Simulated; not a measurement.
# LaSe (rocksalt): exact exchange against the cheap answer (a further series), part 3 of 3

Aim: see how the gap and pressure of LaSe (rocksalt) move with the amount and range of exact exchange, and what each run costs.

DFT at several levels, plane waves, PAW.

## 4. revPBE0

Contents of input.yaml:

```yaml
crystal:
  lattice:
    - [0.0, 3.0240000793, 3.0240000793]
    - [3.0240000793, 0.0, 3.0240000793]
    - [3.0240000793, 3.0240000793, 0.0]
  atoms:
    - { symbol: La, position: [0.5, 0.5, 0.5] }
    - { symbol: Se, position: [0.0, 0.0, 0.0] }
basis:
  ecutwfc: 420
  ecutrho_ratio: 4
kpoints:
  mp_grid: { grid: [6, 6, 6] }
hamiltonian:
  xc: revpbe0
scf:
  occupations: { method: gaussian, width: 0.05 }
  n_extra_bands: 9
output:
  forces: true
  stress: true
  eigenvalues: true
  populations: true
  hubbard: { sites: [{ species: La, l: f }] }
  dos: { projected: true, de: 0.02 }
```

Run with:

```console
dft run input.yaml --threads 4 --pin off --max-ram 6144MiB --backend cpu --events-out ev --progress --plain --runs-dir out
```

What it wrote:

```text
Warning: output.stress: scf.convergence.dr2_threshold = 1e-7 eV (the SCF's general default) is looser than the 2e-10 eV advised for a printed stress (1e-10 eV for each atom of the cell: 2). What an SCF threshold leaves in a stress goes as its square root, and in the free energy as the threshold itself, and one threshold admits the most on a small cell: of the crystals measured, under no hybrid functional and no lock of the moments, on runs that ended without the residual-converged pass, on stresses that held no estimate of that error, the worst erred by over 100 MPa in a component at 1e-7 eV an atom and by under 5 at 1e-10. Set scf.convergence.dr2_threshold to 2e-10 eV or tighter. The threshold is an SCF's pass mark: one that does not reach it within its budget of iterations ends unconverged, or closes short of it on a stop that the run arms, and scf.convergence.dr2_threshold's page says what that costs each kind of run
Warning: output.stress: scf.exx.energy_threshold = 1e-6 eV is looser than the 2e-8 eV advised for a stress under a hybrid functional (1e-8 eV for each atom of the cell: 2). Every SCF of the exchange loop can meet its threshold on dr2 while the loop round them stops early: no threshold on dr2 bounds what that leaves in the stress. Set scf.exx.energy_threshold to 2e-8 eV or tighter. The threshold is the loop's pass mark: a loop that does not reach it within its budget of cycles ends unconverged, and scf.exx.energy_threshold's page has the law
Warning: RAYON_NUM_THREADS=4 ignored (pool sized by the plan → 4); use --threads N
La: projections on atomic orbitals take those of the free atom [Kr 4d10] 4f0 5s2 5p6 5d1 6s2, of charge +0.00 (hamiltonian.pseudopotentials.projection_atoms); the dataset's partial waves leave at most 1.9e-5 of an orbital's norm unspanned inside its sphere
scf.n_extra_bands = 9 over 14 filled bands (N_el = 27.0): the run solves 23 bands
Engine: dft, x86_64-unknown-linux-gnu
Pseudopotentials: kind: paw
Pseudopotential: La, paw, valence charge 11, recommended cutoff 420 eV (normal), La.paw
Pseudopotential: Se, paw, valence charge 16, recommended cutoff 420 eV (normal), Se.paw
Functional definition: revPBE0
  parameter a = 0.25
  parameter kappa = 1.245
  parameter beta = 0.06672455060314922
  exchange = (1 - a)*pbe_x(kappa = kappa, mu = beta*pi^2/3) + a*exact_x
  correlation = pbe_c(beta = beta)
Crystal: 2 atoms, lattice volume = 55.306 Å³
Basis set: ecut = 420 eV, 1067 PW (Γ), exchange–correlation on 60×60×60 points (8 copies of the dense FFT grid, shifted against one another)
Bands: 23, of which v1, the nominal top of the filled ones, is band 14 counted from 1 (13 counted from 0)
Symmetry: 48 space group operations
Space group: Fm-3m (ITA 225), of the structure as read, at distance tolerance 3.8e-5 Å
k-points: 16 of 216
Non-local potential: La, projectors of the file, l = 0: 3, l = 1: 2, l = 2: 2, l = 3: 3
Non-local potential: Se, projectors of the file, l = 0: 2, l = 1: 2, l = 2: 3, l = 3: 1
PAW form: soft (Blöchl's): semilocal exchange-correlation on the pseudo side does not see the compensation charge
PAW frozen core: La, regenerated for the run's functional, and the local potential with it (the file was generated under x = pbe(κ = 0.804, μ = 0.2195149727645171), c = pbe(β = 0.06672455060314922))
PAW frozen core: Se, regenerated for the run's functional, and the local potential with it (the file was generated under x = pbe(κ = 0.804, μ = 0.2195149727645171), c = pbe(β = 0.06672455060314922))
PAW one-centre angular grid: La, 590 points (default); XC on 64 Gauss nodes
PAW one-centre angular grid: Se, 590 points (default); XC on 64 Gauss nodes
Initial density: superposition of atomic densities (neutral atoms: chi_scale 0, normalization atom), corrected by the library's trained network
Initial wavefunctions: pseudopotential atomic-orbital guess
Functional: x = revpbe(κ = 1.245, μ = 0.2195149727645171), c = pbe(β = 0.06672455060314922), warm-up for x = 0.75 revpbe(κ = 1.245, μ = 0.2195149727645171) + 0.25 exact, c = pbe(β = 0.06672455060314922)
SCF iter   1: F=—  HF=-11734.273547 eV  |F-HF|=—  |Δ(HF+E_count)|=         —  Δρ=2.55e-3  dr2=2.79e-3  ethr=1.77e-3  ⟨swp⟩=5.0  Hψ=1486  notcnv=0
preconditioner: auto → Kerker (q_TF=auto, 2.421 Å⁻¹)  [metal: Δε(μ)=0.052 eV  Ē_g=12.165 eV  σ=0.050 eV  W_gap=0.46  n_scr=14 (ndim 8)  ℏωp=19.3 eV  f_vac=0.000  D(μ)=1.44/eV (n_scr^D=14)]
SCF iter   2: F=—  HF=-11734.273071 eV  |F-HF|=—  |Δ(HF+E_count)|=   4.76e-4  Δρ=1.23e-3  dr2=6.09e-4  ethr=1.03e-5  ⟨swp⟩=3.6  Hψ=854  notcnv=0
iter 3 solved again at ethr=7.66e-8 eV; its pass at ethr=2.26e-6 eV (dr2=2.07e-5 eV) is discarded
SCF iter   3: F=—  HF=-11734.273035 eV  |F-HF|=—  |Δ(HF+E_count)|=   3.64e-5  Δρ=2.34e-4  dr2=2.14e-5  ethr=7.66e-8  ⟨swp⟩=4.0  Hψ=1705  notcnv=0
SCF iter   4: F=—  HF=-11734.273037 eV  |F-HF|=—  |Δ(HF+E_count)|=   2.18e-6  Δρ=1.09e-4  dr2=4.53e-6  ethr=7.66e-8  ⟨swp⟩=3.9  Hψ=768  notcnv=0
SCF iter   5: F=—  HF=-11734.273041 eV  |F-HF|=—  |Δ(HF+E_count)|=   3.92e-6  Δρ=4.14e-5  dr2=9.86e-7  ethr=1.68e-8  ⟨swp⟩=3.1  Hψ=616  notcnv=0
SCF iter   6: F=—  HF=-11734.273041 eV  |F-HF|=—  |Δ(HF+E_count)|=   6.33e-7  Δρ=8.69e-6  dr2=6.83e-8  ethr=3.65e-9  ⟨swp⟩=3.9  Hψ=737  notcnv=0
SCF iter   7: F=—  HF=-11734.273041 eV  |F-HF|=—  |Δ(HF+E_count)|=   3.05e-8  Δρ=2.71e-6  dr2=5.18e-9  ethr=2.53e-10  ⟨swp⟩=4.2  Hψ=776  notcnv=0
SCF iter   8: F=-11734.273041 eV  HF=-11734.273041 eV  |F-HF|=2.51e-10  |Δ(HF+E_count)|=    0.00e0  Δρ=9.42e-7  dr2=8.30e-10  ethr=1.92e-11  ⟨swp⟩=4.0  Hψ=811  notcnv=0
SCF 1 converged in 8 iterations: F = -11734.273041 eV  dr2 = 8.30e-10
Initial density: handed on by an earlier stage of this run
Initial wavefunctions: those handed on with the density
Functional: x = 0.75 revpbe(κ = 1.245, μ = 0.2195149727645171) + 0.25 exact, c = pbe(β = 0.06672455060314922)
Frozen-core exchange: fock
iter 1 solved again at ethr=2.06e-4 eV; its pass at ethr=1.00e-1 eV (dr2=5.56e-2 eV) is discarded
[... 1 line left out ...]
preconditioner: auto → none  [insulator: Δε(μ)=0.081 eV  Ē_g=8.649 eV  σ=0.050 eV  W_gap=0.59  n_scr=14 (ndim 8)  ℏωp=13.2 eV  f_vac=0.000  D(μ)=0.41/eV (n_scr^D=0)]
[... 4 lines left out ...]
SCF iter   6: F=-11736.503925 eV  HF=-11736.503925 eV  |F-HF|=1.33e-7  |Δ(HF+E_count)|=   6.09e-8  Δρ=1.20e-5  dr2=3.44e-8  ethr=4.93e-9  ⟨swp⟩=4.2  Hψ=1081  notcnv=0
SCF 2 converged in 6 iterations: F = -11736.503925 eV  dr2 = 3.44e-8
hybrid outer 1: dexx = +1.525e-2 eV, tail = 8.78e-3 eV
Frozen-core exchange: fock
SCF iter   1: F=—  HF=-11736.521461 eV  |F-HF|=—  |Δ(HF+E_count)|=         —  Δρ=6.34e-4  dr2=4.37e-4  ethr=1.63e-4  ⟨swp⟩=4.9  Hψ=956  notcnv=0
preconditioner: auto → none  [insulator: Δε(μ)=0.143 eV  Ē_g=8.228 eV  σ=0.050 eV  W_gap=0.67  n_scr=14 (ndim 8)  ℏωp=13.2 eV  f_vac=0.000  D(μ)=0.29/eV (n_scr^D=0)]
SCF iter   2: F=-11736.521287 eV  HF=-11736.521290 eV  |F-HF|=2.14e-6  |Δ(HF+E_count)|=   1.71e-4  Δρ=1.46e-4  dr2=4.59e-5  ethr=1.45e-6  ⟨swp⟩=3.7  Hψ=930  notcnv=0
SCF 3 stopped early in 2 iterations: F = -11736.521287 eV  dr2 = 4.59e-5
hybrid outer 2: dexx = +3.541e-4 eV, tail = 9.38e-5 eV, Δε = 8.14e-2 eV (about 1.31e-2 eV left of the loop's levels)
Frozen-core exchange: fock
SCF iter   1: F=—  HF=-11736.521548 eV  |F-HF|=—  |Δ(HF+E_count)|=         —  Δρ=9.39e-5  dr2=1.37e-5  ethr=1.74e-6  ⟨swp⟩=5.9  Hψ=1130  notcnv=0
preconditioner: auto → none  [insulator: Δε(μ)=0.165 eV  Ē_g=8.196 eV  σ=0.050 eV  W_gap=0.67  n_scr=14 (ndim 8)  ℏωp=13.2 eV  f_vac=0.000  D(μ)=0.29/eV (n_scr^D=0)]
SCF iter   2: F=—  HF=-11736.521546 eV  |F-HF|=—  |Δ(HF+E_count)|=   2.23e-6  Δρ=1.69e-5  dr2=6.85e-6  ethr=2.50e-8  ⟨swp⟩=4.0  Hψ=826  notcnv=0
SCF iter   3: F=—  HF=-11736.521718 eV  |F-HF|=—  |Δ(HF+E_count)|=   1.72e-4  Δρ=2.98e-5  dr2=6.35e-7  ethr=2.20e-10  ⟨swp⟩=6.0  Hψ=1557  notcnv=0  defer=1
SCF iter   4: F=—  HF=-11736.521717 eV  |F-HF|=—  |Δ(HF+E_count)|=   1.94e-7  Δρ=6.50e-6  dr2=1.16e-7  ethr=2.20e-10  ⟨swp⟩=4.8  Hψ=974  notcnv=0
SCF iter   5: F=—  HF=-11736.521717 eV  |F-HF|=—  |Δ(HF+E_count)|=   4.08e-9  Δρ=1.21e-6  dr2=1.03e-7  ethr=5.16e-11  ⟨swp⟩=3.0  Hψ=694  notcnv=0
SCF iter   6: F=—  HF=-11736.521719 eV  |F-HF|=—  |Δ(HF+E_count)|=   1.05e-6  Δρ=6.86e-6  dr2=3.28e-8  ethr=1.02e-12  ⟨swp⟩=6.9  Hψ=1638  notcnv=0  defer=2  reapply=1
SCF iter   7: F=-11736.521719 eV  HF=-11736.521719 eV  |F-HF|=3.46e-11  |Δ(HF+E_count)|=   1.02e-8  Δρ=3.64e-7  dr2=4.03e-9  ethr=1.02e-12  ⟨swp⟩=5.4  Hψ=1042  notcnv=0
SCF 4 converged in 7 iterations: F = -11736.521719 eV  dr2 = 4.03e-9
  Residual-converged pass: ⟨swp⟩=1.9  Hψ=422  notcnv=0  max |occ|·‖R‖ = 2.4e-6 eV (tolerance 2.4e-6 eV)  dr2=4.03e-9  dr2_onsite=6.98e-11  max |Δocc| = 2.2e-13
hybrid outer 3: dexx = +1.701e-5 eV, tail = 7.40e-8 eV, Δε = 1.56e-2 eV (about 3.76e-4 eV left of the loop's levels)
hybrid SCF converged: 3 outer / 15 inner (+8 warm-up), last move |dexx| = 1.70e-5 eV, tail = 7.40e-8 eV
Stability not checked: this state was not tested for a lower state beside it, because the functional holds exact exchange (a hybrid, or Hartree-Fock), whose exchange loop this test does not read (fock_operator; see scf.lower_state_search)
Free energy (F): -11736.521718 eV
Frozen-core exchange: fock
Harris-Foulkes:  -11736.521718 eV  (|F-HF|=3.46e-11)
Internal energy: -11736.521361 eV  (E = F + TS)
E sigma→0 (E₀):  -11736.521539 eV
Entropy (-TS):   -0.000357 eV (-0.179 meV/atom)
Fermi energy:    12.739483 eV
--- Per-component energies (eV) ---
  E_band       = -448.646298
  E_kinetic    = 312.178904
  E_local      = -2797.144648  (includes V_loc(G=0)·N_el)
  E_nonlocal   = -504.609277
  E_hartree    = 1352.272372
  E_xc         = -189.806568
  E_vxc        = -192.046722  (∫ρ·V_xc dr)
  E_exx        = -101.417832  (= α·E_x^exact, valence–valence)
  E_paw        = -7292.225018  (= ΣΔE_a)
  E_vpaw       = 231.266425  (= ΣTr[D̂ρ^β])
  E_aug_tail   = -0.000619  (compensation charges beyond the density's cutoff)
  E_ewald      = -2514.317766
  E_core_change = -1.450910  (= ΣΔE_core)
  E_smearing   = -0.000357  (= −TS)
  E_closure    = 0.000000  (closes the sum)
  Σ components = -11736.521718   (vs F -11736.521718, Δ=0.00e0)
--- Forces (eV/Å), atoms counted from 1 ---
  atom   1  La     0.00000000    -0.00000000     0.00000000
  atom   2  Se    -0.00000000     0.00000000     0.00000000
  max |Σ_I F_I| component: 1.26e-29 eV/Å
--- Stress (GPa, compression-positive) ---
        1.972295       0.000000      -0.000000
        0.000000       1.972295      -0.000000
       -0.000000      -0.000000       1.972295
  P = ⅓ Tr σ = 1.9723 GPa (19.723 kbar)
--- Band table (eV; the first three rows and the last of 16) ---
  k-point 0: bands = ["-40.6587", "-40.6587", "-40.6518", "-40.6518", "-40.6518", "-24.2392", "-6.6609", "-6.6609", "-6.6609", "-3.8498", "8.5281", "8.5281", "8.5281", "12.7547", "12.7547", "12.7547", "14.0017", "14.0017", "14.2359", "15.4069", "16.5650", "16.5650", "16.5650"]
  k-point 1: bands = ["-40.6586", "-40.6586", "-40.6518", "-40.6518", "-40.6518", "-24.2237", "-7.0214", "-6.6680", "-6.6680", "-3.3928", "7.4717", "7.9287", "7.9287", "12.5895", "13.3623", "13.3623", "14.9532", "14.9532", "15.4835", "15.9154", "16.5572", "16.5572", "16.5703"]
  k-point 2: bands = ["-40.6586", "-40.6586", "-40.6518", "-40.6518", "-40.6517", "-24.1939", "-7.5659", "-6.6857", "-6.6857", "-2.6396", "6.0060", "7.0766", "7.0766", "13.5666", "14.5806", "14.5806", "16.1068", "16.1068", "16.3685", "16.4523", "16.4523", "16.5808", "16.7157"]
  k-point 15: bands = ["-40.6586", "-40.6586", "-40.6518", "-40.6517", "-40.6516", "-24.1587", "-7.1705", "-7.0532", "-6.9888", "-3.2439", "7.0486", "7.4701", "7.7112", "11.7312", "14.8762", "15.8778", "16.1359", "16.2053", "16.2249", "16.4687", "16.8139", "16.8488", "16.8875"]
--- Löwdin populations: 2 sites ---
  site symbol       q [e]
     0     La     10.7251
     1     Se     16.2166
  spilling = 0.002159 (of n_electrons = 27.000000)
--- Occupation matrices: 1 shell (Löwdin-built; ε = 2.00e-2, provisional) ---
  La0 f_4F: site group Oh (m-3m)
  La0 f_4F -      Tr n = 0.0790  λ = 0.007 0.007 0.007 0.007 0.017 0.017 0.017  [7× z3 0.14 (T1u 0.43) T1u(0.43)]
  Tr n, λ and their labels are of the run-group-symmetrised matrices; stabiliser: 96 of 96 elements of G0×{1,Θ} (closed), max defect 7.1e-17 at τ = 4.2e-3
```

Wall time 32 s (4 threads of Intel Xeon Platinum 8175M at 2.50GHz (Skylake/Cascade Lake), shared host); peak memory 2 GiB.

This gives: volume 27.653 Å³/atom, pressure 1.97 GPa, metallic.

The density of states, summed over windows 1 eV wide (Fermi level at zero):

| from | to | total | La 5d | La 4f | Se 4p |
| --- | --- | --- | --- | --- | --- |
| -7 | -6 | 1.47 | 0.27 | 0.01 | 0.96 |
| -6 | -5 | 3.49 | 0.73 | 0.04 | 2.54 |
| -5 | -4 | 1.01 | 0.14 | 0.04 | 0.80 |
| -4 | -3 | 0.00 | 0.00 | 0.00 | 0.00 |
| -3 | -2 | 0.04 | 0.04 | 0.00 | 0.00 |
| -2 | -1 | 0.33 | 0.28 | 0.02 | 0.02 |
| -1 | 0 | 0.66 | 0.51 | 0.06 | 0.05 |
| 0 | 1 | 0.97 | 0.68 | 0.13 | 0.06 |
| 1 | 2 | 1.08 | 0.73 | 0.20 | 0.04 |
| 2 | 3 | 3.22 | 1.48 | 1.24 | 0.10 |

The projection uses the shells of the potentials' files: it has no valence p orbitals on La, so such weight is missing from the shares.

## 5. All levels side by side

This closing draws on all 3 parts.

| level | exact exchange | gap on the mesh (eV) | change of gap (eV) | pressure (GPa) | wall time | CPU time |
| --- | --- | --- | --- | --- | --- | --- |
| PBE (earlier series) | 0.00 | metal | 0 | 2.0 | 4.9 s | 6.3 s |
| PBE0 form (fraction 0.35) | 0.35 | metal | 0 | 0.7 | 34 s | 2 min |
| PBE0 | 0.25 | metal | 0 | 1.0 | 31 s | 1.8 min |
| revPBE0 | 0.25 | metal | 0 | 2.0 | 32 s | 1.8 min |

Changes count from PBE. Times are on 4 threads of Intel Xeon Platinum 8175M at 2.50GHz (Skylake/Cascade Lake), shared host; the hybrid runs also made densities of states.

Every hybrid shown leaves the cell metallic on this mesh. The pressure spans 0.7 to 2.0 GPa, negative where a level wants a smaller cell on this coarse mesh, whose own error is in all of them. «metal» means no gap on the mesh; bands that overlap can still move apart without opening one. The median run with exact exchange took 18 times the CPU time of the cheap one. Gaps are over this coarse mesh alone, and total energies of different levels can't be compared. Spin polarisation wasn't allowed in this run. The program warned that the SCF threshold is loose for the stress of this hybrid run. For a metal under a hybrid functional this mesh is coarse.
